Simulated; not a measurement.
Computed with DFT PBE, scalar-relativistic, plane waves, PAW. Cutoff 420 eV, Γ-centred meshes of about 0.25 Å⁻¹ or finer for metals and 0.3 Å⁻¹ for insulators (2π included), Gaussian smearing. No spin polarisation.

Temperature and zero-point effects are left out.

Compare these two cells of Lu2SiO5, each relaxed at this level.

A.

```xyz
16
Lattice="5.5406 -2.7723 0.0000 5.5406 2.7723 0.0000 -3.8464 0.0000 6.5326" Properties=species:S:1:pos:R:3 pbc="T T T"
Lu    0.7630    0.0000    4.9900
Lu    6.4718    0.0000    1.5426
Lu   10.0258    0.0000    1.3043
Lu   -2.7911    0.0000    5.2284
Si    4.7432    0.0000    4.1703
Si    2.4915    0.0000    2.3623
O     6.5171    0.0000    3.9757
O     4.5141    0.0000    2.5065
O     4.5692   -1.4272    4.9888
O     4.5692    1.4272    4.9888
O     0.7176    0.0000    2.5569
O     2.7206    0.0000    4.0262
O     2.6655   -1.4272    1.5439
O     2.6655    1.4272    1.5439
O     5.5406   -1.3786    0.0000
O     5.5406    1.3786    0.0000
```

B.

```xyz
16
Lattice="1.9794 -5.2871 0.0000 1.9794 5.2871 0.0000 0.0000 0.0000 9.9382" Properties=species:S:1:pos:R:3 pbc="T T T"
Lu    1.9794    3.7937    5.7124
Lu    1.9794    3.7937    9.1949
Lu    1.9794   -3.7937    0.7433
Lu    1.9794   -3.7937    4.2258
Si    1.9794   -3.4963    7.4537
Si    1.9794    3.4963    2.4846
O     1.9794   -4.7116    6.2187
O     1.9794   -4.7116    8.6886
O     1.9794   -2.2576    8.8359
O     1.9794   -2.2576    6.0714
O     1.9794    4.7116    1.2496
O     1.9794    4.7116    3.7195
O     1.9794    2.2576    3.8668
O     1.9794    2.2576    1.1023
O     1.9794    2.2211    7.4537
O     1.9794   -2.2211    2.4846
```

Task: Which is lower in energy, and by how much?

Result: A is lower, by 138 meV/atom. A has space group C2/m (No. 12), 12.5 Å³/atom and a gap of 3.92 eV on its mesh; B has space group Cmcm (No. 63), 13.0 Å³/atom and a gap of 3.66 eV. Counting O atoms around Lu and Si (those within 1.25 times the shortest such distance or 1.15 times the sum of covalent radii, 1.27 where that leaves under three; a plus sign parts nearer from farther groups; a slash parts the counts of unlike sites), A has Lu 5/6, Si 4+1 and B has Lu 6, Si 4+2. The denser one is the lower, and pressure would at first widen the difference. In A, Lu on its first site has 5 O at 2.18–2.27 Å, 1 O at 2.43 Å, 2 O at 2.96 Å and 3 Si at 3.15–3.29 Å; Si is surrounded by 3 O at 1.65–1.68 Å, 1 O at 1.78 Å, 1 O at 2.03 Å, 1 Si at 2.89 Å and 3 Lu at 3.15–3.29 Å; O on a site of symmetry m has 1 Si at 1.78 Å, 1 Lu at 2.17 Å and 1 Lu at 2.43 Å; 4 more sites not described. In B, Lu is surrounded by 4 O at 2.13–2.19 Å, 2 O at 2.35–2.40 Å and 3 Si at 3.24–3.31 Å; Si has 2 O at 1.73 Å, 2 O at 1.86 Å, 2 O at 2.03 Å and 6 Lu at 3.24–3.31 Å; O on a site of symmetry m has 1 Si at 1.73 Å and 2 Lu at 2.13–2.19 Å; 2 more sites not described. Both come from trial cells of a structure search. The part of the Crystallography Open Database at hand lists Lu2SiO5 in space groups No. 14, 15; no cell shown has one of them.

Kohn–Sham gaps at this level usually fall short of measured ones. Cells relaxed within their symmetry can be saddle points.

Of two of the runs behind this (PBE cell relaxation; inputs of 16 atoms), the shorter took 5.9 min of wall time and the longer 15 min, on one thread of Intel Xeon Platinum 8375C (Ice Lake). Launch command: `dft run input.yaml --threads 1 --pin off --max-ram 2560MiB --backend cpu --events-out ev --progress --plain --runs-dir out`. The hosts were shared, so the times are rough. The program was a development build.
